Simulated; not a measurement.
Ribbons are cut from the relaxed MgO monolayer (P-6m2, bond 1.91 Å, gap on the mesh 3.38 eV); N counts dimer lines (armchair) or zigzag chains, and the edge energy is per length, the mean of both edges over the sheet. Caps count from half an H2 molecule.

Theory: DFT PBE, scalar-relativistic, plane waves, PAW.

Cutoff 420 eV; k points 1×1×16 on the computed 14-atom cell (Γ-centred); Gaussian smearing, width 0.05 eV; collinear spin from starting moments 1 0 0 0 0 -1 1 0 0 0 0 -1 0 0 μB.

Start (zigzag, N = 6 with H caps, edge spins started opposed):

```
Mg O H
1.0
    26.90000    0.00000    0.00000
     0.00000    9.30000    0.00000
     0.00000    0.00000    3.30161
Mg O H
6 6 2
Direct
  0.23804 0.50000 0.00000
  0.34434 0.50000 0.50000
  0.45063 0.50000 0.00000
  0.55692 0.50000 0.50000
  0.66321 0.50000 0.00000
  0.76951 0.50000 0.50000
  0.20261 0.50000 0.50000
  0.30890 0.50000 0.00000
  0.41520 0.50000 0.50000
  0.52149 0.50000 0.00000
  0.62778 0.50000 0.50000
  0.73408 0.50000 0.00000
  0.83345 0.50000 0.50000
  0.16655 0.50000 0.50000
```

Q: Give the relaxed structure and its energy.

A: The free energy falls by 5 meV/atom.

* edge energy (eV/Å): 0.288
* period (Å): 3.279
* gap on the mesh (eV): 0
* size of the moment (μB per cell): 0.18

Relaxed structure:
```
Mg O H
1.0
    26.90000    0.00000    0.00000
     0.00000    9.30000    0.00000
     0.00000    0.00000    3.27915
Mg O H
6 6 2
Direct
  0.23634 0.50000 0.00000
  0.34356 0.50000 0.50000
  0.45085 0.50000 0.00000
  0.55817 0.50000 0.50000
  0.66547 0.50000 0.00000
  0.77293 0.50000 0.50000
  0.19882 0.50000 0.50000
  0.30570 0.50000 0.00000
  0.41362 0.50000 0.50000
  0.52105 0.50000 0.00000
  0.62840 0.50000 0.50000
  0.73581 0.50000 0.00000
  0.83921 0.50000 0.50000
  0.16280 0.50000 0.50000
```

It took 4.3 min on 4 threads of Intel(R) Xeon(R) Platinum 8259CL CPU @ 2.50GHz (Skylake/Cascade Lake) (shared host), peak memory 2 GiB.